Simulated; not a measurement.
Theory: DFT PBE, scalar-relativistic, plane waves, PAW. Cutoff 420 eV, Γ-centred meshes of about 0.25 Å⁻¹ or finer for metals and 0.3 Å⁻¹ for insulators (2π included), Gaussian smearing. Collinear spin where magnetic atoms keep a moment.

Relaxed structures of MoSe₃, with energies over the first row. Coordination counts Se atoms around Mo (those within 1.25 times the shortest such distance or 1.15 times the sum of covalent radii).

```json
{"#": "1", "form": "P-62m", "sites": "Mo 1a; Se 3g", "V (Å³/atom)": "29.1", "coordination": "Mo 6", "ΔE (meV/atom)": "0", "moments": "no moments"}
{"#": "2", "form": "P-6m2", "sites": "Mo 1b; Se 2i, 1a", "V (Å³/atom)": "24.9", "coordination": "Mo 6", "ΔE (meV/atom)": "57", "moments": "ferromagnetic moments up to 0.3 μB"}
```

A further structure, relaxed alike (no moments):

```yaml
crystal:
  lattice:
    - [5.93340, 0.00000, 0.00000]
    - [-2.96670, 5.13848, 0.00000]
    - [0.00000, 0.00000, 5.78876]
  atoms:
    - { symbol: Mo, position: [0.66667, 0.33333, 0.50000] }
    - { symbol: Mo, position: [0.33333, 0.66667, 0.50000] }
    - { symbol: Se, position: [0.67759, 0.67759, 0.23757] }
    - { symbol: Se, position: [0.00000, 0.67759, 0.76243] }
    - { symbol: Se, position: [0.67759, 0.00000, 0.76243] }
    - { symbol: Se, position: [0.32241, 0.32241, 0.76243] }
    - { symbol: Se, position: [0.00000, 0.32241, 0.23757] }
    - { symbol: Se, position: [0.32241, 0.00000, 0.23757] }
```

Task: Where does it fall in the ranking, and at what energy?

Result: It is the highest, 125 meV/atom above row 1, with space group P-31m (No. 162) and 22.1 Å³/atom. Counting Se atoms around Mo, this cell and row 1 both have Mo 6. Mo has 6 Se at 2.52 Å; Se has 2 Mo at 2.52 Å.

Weakly bound directions are ill-defined at this level, which has no dispersion term (P-62m, P-6m2, P-31m), and this can change margins and order among such cells. The magnetic state reached may not be the lowest. Trial moments fell under 0.15 μB along the way in P-31m; another start might hold them. Row 1 has imaginary phonons (to 39i cm⁻¹ on its k mesh, which matters in a metal), so it may be a saddle point. A kick in its own cell came back all the same. Other cells relaxed within their symmetry can be saddle points. Some candidate types were left out of the draw beforehand, so a known form may be missing.

Wall-clock times, where recorded: PBE cell relaxation (4 runs, 4 to 8 atoms), 64 s to 4 min each on one thread; PBE phonon run, 3 min on 3 threads. They ran on Arm Neoverse V1. Launch command of the longest: `dft run input.yaml --threads 1 --pin off --max-ram 2560MiB --backend cpu --events-out ev --progress --plain --runs-dir out`. The times give a sense of scale, and aren't a controlled comparison. The hosts were shared, so the times are rough. The program was a development build.
